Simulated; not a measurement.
## How settings move the G0W0 gap of Li3Bi (BiF3 type)

Li3Bi (BiF3 type), relaxed with r2SCAN; one-shot G0W0 without spin-orbit coupling. These are computed values for a spin-unpolarised cell that may be hypothetical; none is a measurement.

```cif
data_structure
_symmetry_space_group_name_H-M 'Fm-3m'
_symmetry_Int_Tables_number 225
_cell_length_a 6.7014
_cell_length_b 6.7014
_cell_length_c 6.7014
_cell_angle_alpha 90.000
_cell_angle_beta 90.000
_cell_angle_gamma 90.000
_cell_volume 300.95
loop_
_atom_site_label
_atom_site_type_symbol
_atom_site_symmetry_multiplicity
_atom_site_Wyckoff_symbol
_atom_site_fract_x
_atom_site_fract_y
_atom_site_fract_z
_atom_site_occupancy
Li1 Li 8 c 0.25000 0.75000 0.75000 1
Li2 Li 4 b 0.50000 0.00000 0.00000 1
Bi1 Bi 4 a 0.00000 0.00000 0.00000 1
```

Gaps are read over the mesh points alone. G0W0 here is at a finite number of bands, screening cutoff and k mesh, not at the basis limit.

| start | potentials | frequency model | mesh | empty bands | screening cutoff (eV) | Kohn-Sham gap (eV) | G0W0 gap (eV) | rough cost |
| --- | --- | --- | --- | --- | --- | --- | --- | --- |
| PBE | PAW | contour deformation | 4×4×4 | 122 | 80 | 0.36 | 0.76 | 40 core-seconds |
| PBE | PAW | contour deformation | 4×4×4 | 283 | 140 | 0.36 | 0.87 | 2.5 core-minutes |
| PBE | PAW | contour deformation | 4×4×4 | 519 | 210 | 0.36 | 0.90 | 11 core-minutes |
| PBE | PAW | contour deformation | 6×6×6 | 122 | 80 | 0.38 | 0.80 | 4 core-minutes |
| PBE | PAW | Godby-Needs pole | 4×4×4 | 283 | 140 | 0.36 | 0.88 | 3 core-minutes |
| PBE | norm-conserving | contour deformation | 4×4×4 | 283 | 140 | 0.36 | 0.84 | 5 core-minutes |
| LDA | PAW | contour deformation | 4×4×4 | 283 | 140 | 0.41 | 0.85 | 2.6 core-minutes |
| r2SCAN | PAW | contour deformation | 4×4×4 | 283 | 140 | 0.76 | 1.06 | 3 core-minutes |

G0W0 moves the gap on the mesh from 0.36 eV (PBE) to 0.90 eV (Γ to X). Renormalisation factors Z lie between 0.70 and 0.76.

Raising bands and cutoff together moves the gap by +0.11 eV (80 to 140 eV), then +0.03 eV (140 to 210 eV); the last step is small, which bounds nothing strictly. A 6×6×6 mesh in place of 4×4×4 changes the opening over PBE by +0.02 eV (the gap on the mesh by +0.04 eV). The Godby-Needs plasmon pole differs from contour deformation by +0.01 eV. Norm-conserving potentials (wave cutoff 1034 eV against 420 eV) shift the quasiparticle gap by -0.03 eV and the PBE gap by 0.00 eV. Starting from LDA (0.41 eV against PBE's 0.36 eV) gives 0.85 eV, -0.02 eV from G0W0@PBE at the same screening cutoff. Starting from r2SCAN (0.76 eV against PBE's 0.36 eV) gives 1.06 eV, +0.19 eV from G0W0@PBE at the same screening cutoff. On these meshes the dielectric constant comes out too large, which adds an error that these runs don't bound. r2SCAN runs take a wave cutoff of 500 eV.
